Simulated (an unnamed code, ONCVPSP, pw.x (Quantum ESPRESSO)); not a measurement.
**From atom to crystal: ONCV potential for P (Z = 15)**

* Element: phosphorus
* Generator: ONCVPSP 4.0.1.1 (patched build)
* Type: optimised norm-conserving Vanderbilt (ONCV)
* Functional: PBE
* Relativity: scalar-relativistic
* Frozen core: [Ne]
* Valence charge: 5
* Reference configuration: 3s2 3p3
* Partial waves: 3s: rc 1.50 bohr, ncon 4, nbas 8, qcut 4.3 1/bohr, 1 projector; 3p: rc 1.65 bohr, ncon 4, nbas 8, qcut 4.4 1/bohr, 1 projector; d scattering state at 0.04 Ha: rc 1.40 bohr, ncon 4, nbas 9, qcut 8.2 1/bohr, 2 projectors, debl 0.5 Ha
* Local potential: polynomial inside 1.05 bohr (lpopt 5, dvloc0 -1 Ha)
* Core correction: polynomial model core, fcfact 0.75

Crystal test: bcc P in pw.x 7.5, no spin, 15³ k-points, Fermi–Dirac smearing 0.01 Ry, cutoffs 105/420 Ry. The reference is all-electron LAPW (unnamed code) with the same functional, mesh and smearing; V0 and B0 come from Birch–Murnaghan fits to the pressures at five volumes. Errors are pseudo minus all-electron; Δ is the rms difference of the E(V) curves that follow from these fits, minima aligned, over ±6 % about the mean V0. Mesh and smearing are coarse, so the numbers serve the comparison and aren't converged zero-temperature values; the lattice is a test structure that the element need not adopt.

```
V (Å³/atom)  P all-electron (GPa)  P pseudo (GPa)
     13.593                  4.70            3.74
     13.950                  1.90            1.00
     14.308                 -0.58           -1.43
     14.666                 -2.78           -3.58
     15.023                 -4.74           -5.49
```

All-electron: a0 = 3.052 Å (V0 = 14.22 Å³/atom), B0 = 95.6 GPa.

Pseudopotential: mean pressure error (GPa): -0.85; a0 (Å): 3.043; a0 error (%): -0.30; B0 error (%): +1.2; Δ (meV/atom): 2.7. The generator flags a localised state at positive energy (s at 24 eV).

Task: At the middle volume, how do free energy and pressure move when the wave cutoff is lowered (ecutrho kept at four times it)?

Result:

| cutoff (Ry) | shift of F (meV/atom) | shift of P (GPa) |
| --- | --- | --- |
| 47 | +9.4 | -0.18 |
| 63 | +6.2 | -0.05 |
| 84 | +0.5 | -0.00 |

The run at the middle volume (120 k-points, 6 iterations) took about 40 s on one core of a shared host (Neoverse-N1, 64 threads, 498 GiB, load 20).
